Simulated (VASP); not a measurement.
ZnCdSe2:

```xyz
4
Lattice="4.1400 0.0000 0.0000 0.0000 4.1400 0.0000 0.0000 0.0000 5.8800" Properties=species:S:1:pos:R:3 pbc="T T T"
Zn    0.0000    0.0000    0.0000
Cd    2.0700    2.0700    2.9400
Se    0.0000    2.0700    1.3818
Se    2.0700    0.0000    4.4982
```

The cell was built by a generator and needn't be a form met in nature.

```yaml
Program: VASP 6.6.1
Task: relaxation of cell and atoms
Functional: PBE
Potentials_or_basis: VASP PAW PBE potentials, release 64 (Zn, Cd, Se)
Cutoff: 520 eV
k_mesh: 4 × 4 × 3
Occupations: gaussian, width 0.15 eV
Spin: no spin polarisation
```

At the start: pressure 3.5 GPa; volume 25.20 Å³/atom.

Problem. Where does the relaxation end?

Solution. Over 7 steps the energy falls by 21.0 meV/atom and the volume is 26.66 Å³/atom (+5.8 %); space group P-4m2 (No. 115, to 0.05 Å).

Step by step:
```
step  energy change (eV)  largest force (eV/Å)  pressure (GPa)  volume (Å³)
   1              0.0000                0.5425            3.49       100.78
   2             -0.0718                0.1801           -1.16       109.00
   3             -0.0763                0.2506            0.01       107.15
   4             -0.0762                0.2356           -0.54       107.53
   5             -0.0763                0.2452           -0.15       107.32
   6             -0.0813                0.1494            0.11       107.00
   7             -0.0840                0.0359            0.30       106.62
```

Final structure:
```cif
data_structure
_symmetry_space_group_name_H-M 'P 1'
_symmetry_Int_Tables_number 1
_cell_length_a 4.2176
_cell_length_b 4.2176
_cell_length_c 5.9941
_cell_angle_alpha 90.000
_cell_angle_beta 90.000
_cell_angle_gamma 90.000
_cell_volume 106.62
loop_
_atom_site_label
_atom_site_type_symbol
_atom_site_fract_x
_atom_site_fract_y
_atom_site_fract_z
_atom_site_occupancy
Zn1 Zn 0.00000 0.00000 0.00000 1
Cd1 Cd 0.50000 0.50000 0.50000 1
Se1 Se 0.00000 0.50000 0.22724 1
Se2 Se 0.50000 0.00000 0.77276 1
```

Timing: the PBE cell relaxation behind this (4 atoms in its input) took 26 s (wall time) on one MPI rank of Intel Xeon 6975P-C (Granite Rapids). Command: `mpirun -np 1 vasp_std > vasp.out`. The host was shared with other jobs.
